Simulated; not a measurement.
The elements of this relaxed trial crystal are hidden behind letters.

```
lattice vectors (Å)
  -3.1539    3.1539    6.2211
   3.1539   -3.1539    6.2211
   3.1539    3.1539   -6.2211
fractional positions
X 0.0000 0.0000 0.0000
Z 0.2500 0.7500 0.5000
Z 0.7500 0.2500 0.5000
Q 0.3701 0.8455 0.0000
Q 0.8455 0.3701 0.0000
Q 0.1545 0.1545 0.5246
Q 0.6299 0.6299 0.4754
```

All numbers below come from an electronic-structure code, DFT PBE, scalar-relativistic, plane waves, PAW. The final run on the 7-atom cell used 420 eV, a Γ-centred 8×8×8 mesh, 0.02 eV smearing and no spin polarisation.

| Item | Value |
| --- | --- |
| Space group | I-42m (No. 121) |
| Conventional cell | a = 6.308 Å, c = 12.442 Å |
| Volume per atom | 35.36 Å³ |
| Density | 5.40 g/cm³ |
| Formation energy | −0.379 eV/atom |
| Gap on the 8×8×8 mesh of the 7-atom cell | 0.62 eV |

Energies are uncorrected and count from the elements' standard states at the same level.

Question: X is a d-block element of period 4, Z is a p-block element of period 5 and Q is a p-block element of period 5. Which elements are they?

Answer: X = Zn, Z = In, Q = Te, so the formula is ZnIn2Te4. Density times volume gives a mean mass of 5.40 × 35.36/1.6605 = 115.0 u per atom, and this set has 115.1 u. Zn is surrounded by 4 Te at 2.70 Å; In is surrounded by 4 Te at 2.85 Å; Te has 1 Zn at 2.70 Å and 2 In at 2.85 Å. Other sets within the hints have nearly the same mass, so mass alone doesn't settle it; this one was computed.

These runs have no spin–orbit coupling, which can matter for Te. Kohn–Sham gaps at this level usually fall short of measured ones. The missing spin–orbit coupling can work the other way here. A later test with randomly moved atoms came back to the same energy, though modes that don't fit the test's cell weren't probed.

Of two of the runs behind this (PBE cell relaxation; inputs of 7 atoms), the shorter needed 36 s of wall time and the longer 3.4 min, on one thread of Intel Xeon 6975P-C (Granite Rapids). Launch command: `dft run input.yaml --threads 1 --pin off --max-ram 2560MiB --backend cpu --events-out ev --progress --plain --runs-dir out`. The hosts were shared, so the times are rough. The program was a development build.
